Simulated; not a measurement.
## Two states of KCrF$_{3}$

```
CELL_PARAMETERS angstrom
-0.57370 5.71789 -0.21795
5.67904 -0.20817 0.09550
2.48239 2.91082 -4.13040
ATOMIC_POSITIONS crystal
F 0.19218 0.23556 0.00929
F 0.79510 0.75858 0.99691
F 0.73429 0.23646 0.53148
F 0.27309 0.76566 0.47677
F 0.72451 0.28217 0.98619
F 0.27668 0.72909 0.00205
Cr 0.99541 0.49850 0.00912
K 0.23496 0.24426 0.50255
K 0.75500 0.76099 0.49218
Cr 0.49728 0.00433 0.00710
```

The numbers come from plane-wave PAW DFT: PBE, with U_eff = 1.55 eV on Cr d (all-electron-ortho-atomic projectors), 420 eV, 4×4×5 (shifted by 0.5, 0.5, 0.5 steps) k points, fermi-dirac occupations (width 0.1 eV). Nothing was relaxed.

State A: Cr7 up, Cr10 up (collinear spin). State B: Cr7 up, Cr10 down (collinear spin).

Problem. Which state is lower, and how do they differ?

Solution. State A is lower by 4.9 meV an atom at zero smearing.

| state | free energy (meV/atom) | largest moment in a small sphere (μB) | net moment (μB/cell) | gap on mesh (eV) | pressure (GPa) | largest force (eV/Å) |
| --- | --- | --- | --- | --- | --- | --- |
| A | 0.0 | 2.99 | 8.00 | 0.83 | 14.0 | 1.59 |
| B | 5.0 | 2.96 | 0.00 | 1.30 | 13.7 | 1.56 |

Origin: a strained cell with displaced atoms, so it need not be a known compound. Caveats: an odd or shifted mesh can miss the band edges, so this level's true gap may be smaller; atoms or cell far from equilibrium.

Time and hardware: of two timed runs behind this (inputs of 10 atoms), the shorter took 86 s of wall time and the longer 87 s, on 2 threads (processor not recorded). The program was a development build.
